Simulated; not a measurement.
Level of theory: DFT PBE, scalar-relativistic, plane waves, PAW. Settings: cutoff 420 eV, Γ-centred meshes spaced at most about 0.3 Å⁻¹, and about 0.25 Å⁻¹ or finer for metals (2π included), Gaussian smearing. Collinear spin in cells that started with moments and kept them past the coarse steps, no spin elsewhere.

Temperature and zero-point effects are left out.

Compare these two cells of Sc3Ge, each relaxed at this level.

A. (site moments Sc 0.3 (×2), 0.5 μB)

```
Sc Ge
1.0
     0.00000    3.45198    3.45198
     3.45198    0.00000    3.45198
     3.45198    3.45198    0.00000
Sc Ge
3 1
Direct
  0.25000 0.25000 0.25000
  0.75000 0.75000 0.75000
  0.50000 0.50000 0.50000
  0.00000 0.00000 0.00000
```

B. (no spin)

```
Sc Ge
1.0
     5.49578    0.00000    0.00000
     0.00000    5.49578    0.00000
     0.00000    0.00000    3.22312
Sc Ge
3 1
Direct
  0.00000 0.50000 0.50000
  0.50000 0.00000 0.50000
  0.00000 0.00000 0.00000
  0.50000 0.50000 0.50000
```

Task: Which is lower in energy, and by how much?

Result: A is lower, by 0.34 eV/atom. A has the BiF3 (D0_3) type, space group Fm-3m (No. 225), 20.6 Å³/atom and no gap on its mesh; B has space group P4/mmm (No. 123), 24.3 Å³/atom and no gap. Counting Sc atoms around Ge (those within 1.25 times the shortest such distance or 1.15 times the sum of covalent radii; a plus sign parts nearer from farther groups), A has Ge 8+6 and B has Ge 4. Their magnetic states differ too, which can make part of the margin. The denser one is the lower, and pressure would at first widen the difference. In A, around Sc on a site of symmetry -43m lie 4 Ge at 2.99 Å, 4 Sc at 2.99 Å and 6 Sc at 3.45 Å; Sc on a site of symmetry m-3m is surrounded by 8 Sc at 2.99 Å and 6 Ge at 3.45 Å; Ge has 8 Sc at 2.99 Å and 6 Sc at 3.45 Å. In B, Sc on a site of symmetry mmm has 2 Ge at 2.75 Å and 6 Sc at 3.19–3.22 Å; Sc on a site of symmetry 4/mmm is surrounded by 10 Sc at 3.19–3.22 Å; Ge is surrounded by 4 Sc at 2.75 Å and 2 Ge at 3.22 Å. Both come from invented guesses. A third cell relaxed alike, in Pm-3m, lies 190 meV/atom below the lower of the two.

The magnetic state reached may not be the lowest. Cells relaxed within their symmetry can be saddle points. Some types were kept out of the candidates beforehand, so the set may lack a known form.

Time and hardware: 3 of the runs behind this (PBE cell relaxation; inputs of 4 atoms) needed 67 s to 5.1 min of wall time each, on one thread of Arm Neoverse V1. Launch command: `dft run input.yaml --threads 1 --pin off --max-ram 2560MiB --backend cpu --events-out ev --progress --plain --runs-dir out`. The hosts were shared, so the times are rough. The program was a development build.
